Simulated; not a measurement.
**Two self-consistent states of TiO, rocksalt type**

Aim: solve TiO, rocksalt type (a structure type of another compound, with these elements put in) from each of its saved states, at one geometry and mesh, and see which is lowest and how they differ.

Program: an electronic-structure code. Level of theory: DFT, PBE, with U_eff = 3.16 eV on Ti d, plane waves, PAW. These are calculated values, not measurements.

## 1. The cell

Symmetry: Fm-3m, No. 225, cubic system. The conventional cell has a = 4.529 Å, b = 4.529 Å, c = 4.529 Å, α = 90.00°, β = 90.00°, γ = 90.00°. Around Ti (site symmetry m-3m) lie 6 O at 2.26 Å. Around O (site symmetry m-3m) lie 6 Ti at 2.26 Å.

As a file:

```cif
data_structure
_symmetry_space_group_name_H-M 'P 1'
_symmetry_Int_Tables_number 1
_cell_length_a 3.2026
_cell_length_b 3.2026
_cell_length_c 4.5291
_cell_angle_alpha 90.000
_cell_angle_beta 90.000
_cell_angle_gamma 90.000
_cell_volume 46.45
loop_
_atom_site_label
_atom_site_type_symbol
_atom_site_fract_x
_atom_site_fract_y
_atom_site_fract_z
_atom_site_occupancy
Ti1 Ti 0.00000 0.00000 0.00000 1
Ti2 Ti 0.50000 0.50000 0.50000 1
O1 O 0.00000 0.00000 0.50000 1
O2 O 0.50000 0.50000 0.00000 1
```

The states: A, Ti1 up, Ti2 up (collinear spin); B, Ti1 down, Ti2 up (collinear spin). Each run reads its own saved solution as saved_state.

## 2. Run from state A

The input, input.yaml:

```yaml
crystal:
  lattice:
    - [2.26456236, 2.26456236, 0.0]
    - [-2.26456236, 2.26456236, 0.0]
    - [0.0, 0.0, 4.52912472]
  atoms:
    - { symbol: Ti, position: [0.0, 0.0, 0.0], spin: 2.0 }
    - { symbol: Ti, position: [0.5, 0.5, 0.5], spin: 2.0 }
    - { symbol: O, position: [0.0, 0.0, 0.5] }
    - { symbol: O, position: [0.5, 0.5, 0.0] }
  symmetry: { detect: false, time_reversal: true }
kpoints:
  mp_grid: { grid: [7, 7, 5], shift: [0, 0, 0] }
magnetization:
  spin_polarized: true
scf:
  occupations: { method: gaussian, width: 0.0515 }
  lower_state_search: "off"
  max_iter: 200
hamiltonian:
  pseudopotentials: { kind: paw }
  xc: pbe
  hubbard:
    projectors: all-electron-ortho-atomic
    sites: [{ species: Ti, l: d, u_eff: 3.16 }]
basis:
  ecutwfc: 420
  fft_grid_basis: typed
output:
  forces: true
  stress: true
  eigenvalues: true
  bader: true
  populations: true
  elf: true
  write_potential: true
  volumetric_format: npy
  dos:
    e_range: [-12, 8]
    de: 0.05
    projected: { site_lists: { O: [O], Ti: [Ti] } }
checkpoint:
  read: saved_state
```

Log (excerpt; [...] marks lines left out):

```text
Warning: checkpoint.read: basis.xc_grid differs: saved 1, current 2 (points along each axis for each point of the dense box; where the key is left out runs that use forces, runs that use the stress, dielectric runs by a finite field, finite-displacement phonons, runs of [...]
Warning: RAYON_NUM_THREADS=1 ignored (pool sized by the plan → 1); use --threads N
Ti: projections on atomic orbitals take those of the free atom [Ne] 3s2 3p6 3d2 4s2, of charge +0.00 (hamiltonian.pseudopotentials.projection_atoms); the dataset's partial waves leave at most 4.1e-7 of an orbital's norm unspanned inside its sphere
O: projections on atomic orbitals take those of the free atom [He] 2s2 2p4, of charge +0.00 (hamiltonian.pseudopotentials.projection_atoms); the dataset's partial waves leave at most 1.9e-8 of an orbital's norm unspanned inside its sphere
[...]
Pseudopotentials: kind: paw
Pseudopotential: Ti, paw, valence charge 12, recommended cutoff 420 eV (normal), Ti.paw
Pseudopotential: O, paw, valence charge 6, recommended cutoff 420 eV (normal), O.paw
Functional definition: PBE
[...]
Crystal: 4 atoms, lattice volume = 46.453 Å³
Basis set: ecut = 420 eV, 919 PW (Γ), exchange–correlation on 48×48×64 points (8 copies of the dense FFT grid, shifted against one another)
Bands: 24, of which v1, the nominal top of the filled ones, is band 18 counted from 1 (17 counted from 0)
Symmetry: 1 space group operations
k-points: 123 of 245 (time reversal used)
[...]
Starting moments: Σ|m| = 4 μB on 2 of 4 sites; this step starts from the density that it was given
[...]
SCF converged after 17 iterations
Magnetization: 4.0000 μB (20.0000 up, 16.0000 down)
Absolute magnetization: 4.0095 μB (∫|ρ↑−ρ↓|, with the PAW one-centre terms)
Spin contamination: 0.0074 ħ² per cell (⟨S²⟩ above its minimum at these occupations)
Per-site moments (μB) at R_I (Å): [(1.4200760791568392, 0.9341319735000002), (1.4200747610303903, 0.9341319735000002), (0.047973501212397573, 0.9341319735000002), (0.0479753393515025, 0.9341319735000002)]
Free energy (F): -6133.550387 eV
[...]
E sigma→0 (E₀):  -6133.550266 eV
Entropy (-TS):   -0.000242 eV (-0.060 meV/atom)
Fermi energy:    13.846752 eV
[...]
--- Forces (eV/Å), atoms counted from 1 ---
  atom   1  Ti     0.00000003    -0.00000005     0.00000949
  atom   2  Ti     0.00000080     0.00000048    -0.00001043
  atom   3  O      0.00000012    -0.00000013    -0.00000017
  atom   4  O      0.00000004    -0.00000022     0.00000035
[...]
--- Stress (GPa, compression-positive) ---
        1.355735       0.106617      -0.113894
        0.106591       1.356551      -0.113994
       -0.113974      -0.114078      -0.547039
  P = ⅓ Tr σ = 0.7217 GPa (7.217 kbar)
--- Band table (eV; the first three rows and the last of 246) ---
[... band rows left out ...]
[...]
Occupation matrices written to <dir>
--- Löwdin populations: 4 sites ---
  site symbol       q [e]    m [muB]
     0     Ti     11.0277     1.9535
     1     Ti     11.0277     1.9535
     2      O      6.8917     0.0298
     3      O      6.8917     0.0298
  spilling = 0.004479 (of n_electrons = 36.000000)
--- Bader charges: 4 sites ---
  site symbol  charge [e]  shift [e]    m [muB]
     0     Ti      1.5147     0.0009     1.7679
     1     Ti      1.5147     0.0009     1.7679
     2      O     -1.5147     0.0009     0.2321
     3      O     -1.5147     0.0009     0.2321
  estimated error of the sums over rays = 5.0e-4 e
```

It took 2.4 min on 1 thread of an Arm CPU, shared host; peak memory 0.6 GiB.

## 3. What state A looks like

Counts of states in windows (eV from the Fermi level; tetrahedra), total and projected:

| from | to | total | up | down | O p | Ti d |
| --- | --- | --- | --- | --- | --- | --- |
| -8.0 | -7.0 | 0.92 | 0.90 | 0.03 | 0.59 | 0.18 |
| -7.0 | -6.0 | 3.14 | 1.41 | 1.73 | 2.37 | 0.37 |
| -6.0 | -5.0 | 5.93 | 3.13 | 2.79 | 4.87 | 0.89 |
| -5.0 | -4.0 | 1.99 | 0.54 | 1.45 | 1.78 | 0.18 |
| -4.0 | -3.0 | 0.03 | 0.03 | 0.00 | 0.00 | 0.03 |
| -3.0 | -2.0 | 0.48 | 0.48 | 0.00 | 0.07 | 0.41 |
| -2.0 | -1.0 | 1.34 | 1.34 | 0.00 | 0.20 | 1.12 |
| -1.0 | 0.0 | 2.15 | 2.15 | 0.00 | 0.25 | 1.87 |
| 0.0 | 1.0 | 0.08 | 0.03 | 0.06 | 0.00 | 0.06 |

The bands computed are complete only to about 2.1 eV above the Fermi level.

By element, from the tables in the log (a charge is positive for electrons lost): Löwdin charges also hold the electrons that the projection spills.

| element | atoms | Bader charge (e) | Bader volume (Å³) | Löwdin charge (e) | Bader moment, size (μB) |
| --- | --- | --- | --- | --- | --- |
| Ti | 2 | +1.51 | 10.6 | +0.97 | 1.77 |
| O | 2 | -1.51 | 12.7 | -0.89 | 0.23 |

The Löwdin projection spills 0.4 % of the electrons and depends on the orbitals chosen; where it disagrees with Bader's partition, neither is an observable.

Eigenvalues of the corrected shells' occupation matrices:

| atom | shell | spin | eigenvalues |
| --- | --- | --- | --- |
| Ti1 | d | up | 0.11 0.12 0.13 0.95 0.97 |
| Ti1 | d | down | 0.04 0.04 0.05 0.11 0.12 |
| Ti2 | d | up | 0.11 0.12 0.13 0.95 0.97 |
| Ti2 | d | down | 0.04 0.04 0.05 0.11 0.12 |

The main site moments: Ti1 up, Ti2 up.

## 4. State B: the run

input.yaml, as its differences from that of step 2:

```diff
@@ -13,2 +13,13 @@
   mp_grid: { grid: [7, 7, 5], shift: [0, 0, 0] }
+  band_path:
+    path:
+      - [0.0, 0.0, 0.0]
+      - [0.5, 0.5, 0.0]
+      - [0.625, 0.375, 0.25]
+      - [0.75, 0.0, 0.0]
+      - [0.0, 0.0, 0.0]
+      - [0.5, 0.0, 0.5]
+      - [0.75, 0.25, 0.0]
+      - [0.5, 0.5, 0.0]
+    npoints: 8
 magnetization:
```

Log (excerpt; [...] marks lines left out):

```text
Warning: checkpoint.read: basis.xc_grid differs: saved 1, current 2 (points along each axis for each point of the dense box; where the key is left out runs that use forces, runs that use the stress, dielectric runs by a finite field, finite-displacement phonons, runs of [...]
Warning: RAYON_NUM_THREADS=1 ignored (pool sized by the plan → 1); use --threads N
Ti: projections on atomic orbitals take those of the free atom [Ne] 3s2 3p6 3d2 4s2, of charge +0.00 (hamiltonian.pseudopotentials.projection_atoms); the dataset's partial waves leave at most 4.1e-7 of an orbital's norm unspanned inside its sphere
O: projections on atomic orbitals take those of the free atom [He] 2s2 2p4, of charge +0.00 (hamiltonian.pseudopotentials.projection_atoms); the dataset's partial waves leave at most 1.9e-8 of an orbital's norm unspanned inside its sphere
[...]
Pseudopotentials: kind: paw
Pseudopotential: Ti, paw, valence charge 12, recommended cutoff 420 eV (normal), Ti.paw
Pseudopotential: O, paw, valence charge 6, recommended cutoff 420 eV (normal), O.paw
Functional definition: PBE
[...]
Crystal: 4 atoms, lattice volume = 46.453 Å³
[...]
WARN: the starting moments were not kept: 1 of 2 ended reversed and 1 kept their direction, counting a site from 0.1 of the cell's largest site moment. The largest reversed, site 0 (counted from 0, in the order of the report's site_moments_mub), started with +2.0 μB and closes at -1.4e0 [...]
Free energy (F): -6133.885601 eV
[...]
E sigma→0 (E₀):  -6133.885601 eV
Fermi energy:    13.836583 eV
[...]
--- Forces (eV/Å), atoms counted from 1 ---
  atom   1  Ti    -0.00000000     0.00000000     0.00000003
  atom   2  Ti     0.00000000    -0.00000000    -0.00000003
  atom   3  O      0.00000000    -0.00000000     0.00000000
  atom   4  O     -0.00000000     0.00000000    -0.00000000
[...]
--- Stress (GPa, compression-positive) ---
       -4.143840       1.399599      -0.040816
        1.399588      -4.142858       0.040768
       -0.040788       0.040841      -0.661649
  P = ⅓ Tr σ = -2.9828 GPa (-29.828 kbar)
--- Band table (eV; the first three rows and the last of 246) ---
[... band rows left out ...]
[...]
Occupation matrices written to <dir>
--- Löwdin populations: 4 sites ---
  site symbol       q [e]    m [muB]
     0     Ti     11.0351    -1.8318
     1     Ti     11.0351     1.8318
     2      O      6.8842    -0.0036
     3      O      6.8842     0.0036
  spilling = 0.004480 (of n_electrons = 36.000000)
--- Bader charges: 4 sites ---
  site symbol  charge [e]  shift [e]    m [muB]
     0     Ti      1.5232     0.0009    -1.6495
     1     Ti      1.5232     0.0009     1.6495
     2      O     -1.5232     0.0009     0.0496
     3      O     -1.5232     0.0009    -0.0496
  estimated error of the sums over rays = 4.3e-4 e
```

Wall time 1.8 min (1 thread of an Arm CPU, shared host); peak memory 0.6 GiB.

## 5. State B: levels and charges

Counts of states in windows (eV from the Fermi level; tetrahedra), total and projected:

| from | to | total | up | down | O p | Ti s | Ti d |
| --- | --- | --- | --- | --- | --- | --- | --- |
| -8.0 | -7.0 | 0.79 | 0.40 | 0.40 | 0.52 | 0.12 | 0.15 |
| -7.0 | -6.0 | 3.03 | 1.52 | 1.52 | 2.26 | 0.32 | 0.37 |
| -6.0 | -5.0 | 6.36 | 3.18 | 3.18 | 5.22 | 0.05 | 0.96 |
| -5.0 | -4.0 | 1.82 | 0.91 | 0.91 | 1.61 | 0.00 | 0.18 |
| -4.0 | -3.0 | 0.00 | 0.00 | 0.00 | 0.00 | 0.00 | 0.00 |
| -3.0 | -2.0 | 0.23 | 0.11 | 0.11 | 0.02 | 0.00 | 0.21 |
| -2.0 | -1.0 | 2.02 | 1.01 | 1.01 | 0.25 | 0.01 | 1.75 |
| -1.0 | 0.0 | 1.74 | 0.87 | 0.87 | 0.25 | 0.01 | 1.47 |
| 0.0 | 1.0 | 0.06 | 0.03 | 0.03 | 0.00 | 0.01 | 0.05 |
| 1.0 | 2.0 | 1.78 | 0.89 | 0.89 | 0.10 | 0.10 | 1.51 |

On the mesh the valence top lies at -0.46 eV and the conduction bottom at 0.46 eV on this scale. The bands computed are complete only to about 3.2 eV above the Fermi level.

By element, from the tables in the log (a charge is positive for electrons lost): Löwdin charges also hold the electrons that the projection spills.

| element | atoms | Bader charge (e) | Bader volume (Å³) | Löwdin charge (e) | Bader moment, size (μB) |
| --- | --- | --- | --- | --- | --- |
| Ti | 2 | +1.52 | 10.6 | +0.97 | 1.65 |
| O | 2 | -1.52 | 12.7 | -0.88 | 0.05 |

Löwdin charges rest on a small set of atomic orbitals that misses 0.4 % of the electrons, so they need not add up to the cell's charge and can differ from Bader's even in sign.

Eigenvalues of the corrected shells' occupation matrices:

| atom | shell | spin | eigenvalues |
| --- | --- | --- | --- |
| Ti1 | d | up | 0.05 0.07 0.07 0.11 0.12 |
| Ti1 | d | down | 0.09 0.13 0.13 0.94 0.96 |
| Ti2 | d | up | 0.09 0.13 0.13 0.94 0.96 |
| Ti2 | d | down | 0.05 0.07 0.07 0.11 0.12 |

The main site moments: Ti1 down, Ti2 up.

## 6. The states side by side

| state | free energy (meV/atom) | largest site moment (μB) | size of the net moment (μB/cell) | gap (eV) | pressure (GPa) | largest force (eV/Å) | SCF cycles |
| --- | --- | --- | --- | --- | --- | --- | --- |
| A | 83.8 | 1.42 | 4.00 | half-metal | 0.7 | 0.00 | 17 |
| B | 0.0 | 1.35 | 0.00 | 0.83 | -3.0 | 0.00 | 12 |

What this shows: State B wins by 83.8 meV per atom over A. They differ in kind: A is a half-metal, B is gapped. On this mesh and smearing a half-metal can't be told from a magnetic semiconductor with a tiny gap. At the same volume their pressures differ by 3.7 GPa. Every run converged, so convergence alone does not show that a state is the lowest.
